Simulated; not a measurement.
The calculation used an electronic-structure code, DFT PBE, scalar-relativistic, plane waves, PAW. Cutoff 420 eV, Γ-centred meshes of about 0.25 Å⁻¹ or finer for metals and 0.3 Å⁻¹ for insulators (2π included), Gaussian smearing. Collinear spin where magnetic atoms keep a moment.

Structures of GdN, relaxed with PBE:

A. (ferromagnetic moments up to 6.9 μB) Space group P6_3/mmc (No. 194), hexagonal, a = 3.438 Å, c = 5.963 Å. Around Gd lie 6 N at 2.48 Å; N has 6 Gd at 2.48 Å.

B. (ferromagnetic moments up to 6.9 μB) Space group Fm-3m (No. 225), cubic, a = 4.984 Å. Gd is surrounded by 6 N at 2.49 Å; around N lie 6 Gd at 2.49 Å.

C. (ferromagnetic moments up to 6.8 μB) Space group P6_3mc (No. 186), hexagonal, a = 4.064 Å, c = 5.065 Å. Gd is surrounded by 4 N at 2.35–2.40 Å and 1 N at 2.66 Å; N is surrounded by 4 Gd at 2.35–2.40 Å and 1 Gd at 2.66 Å.

With PBE the energies per atom relative to A are: B −141 meV, C −66 meV.

Question: Does r2SCAN, as single points on these cells at 500 eV, keep the order?

Answer: The order stays B < C < A.

```
cell     group  coarse PBE screen (meV/atom, to 10)  PBE, fine mesh (meV/atom)  r2SCAN at the PBE cell (meV/atom)  r2SCAN pressure (GPa)  gap PBE (eV)  gap r2SCAN (eV)
   A  P6_3/mmc                                    0                          0                                  0                   -1.2          0.00             0.00
   B     Fm-3m                                 -140                       -141                               -154                   -1.0          0.00             0.00
   C    P6_3mc                                  -60                        -66                                -61                   -0.9          0.63             0.84
```

Energies count from A, gaps are read on the mesh, and pressure is positive in compression.

Kohn–Sham gaps at this level usually fall short of measured ones. The 4f shell of Gd is treated without a Hubbard U, which places its levels poorly. Cells relaxed within their symmetry can be saddle points.

Wall times, where recorded: r2SCAN single point (3 runs, 2 to 4 atoms), 71 s to 2.2 min each on one thread; PBE phonon run, 2.8 min on 3 threads; PBE cell relaxation (3 runs, 2 to 4 atoms), 82 s to 6.6 min each on one thread. They ran on Intel Xeon Platinum 8259CL (Skylake/Cascade Lake). Launch command of the longest: `dft run input.yaml --threads 1 --pin off --max-ram 2560MiB --backend cpu --events-out ev --progress --plain --runs-dir out`. The times give a sense of scale, and aren't a controlled comparison. The hosts were shared, and the program was a development build.
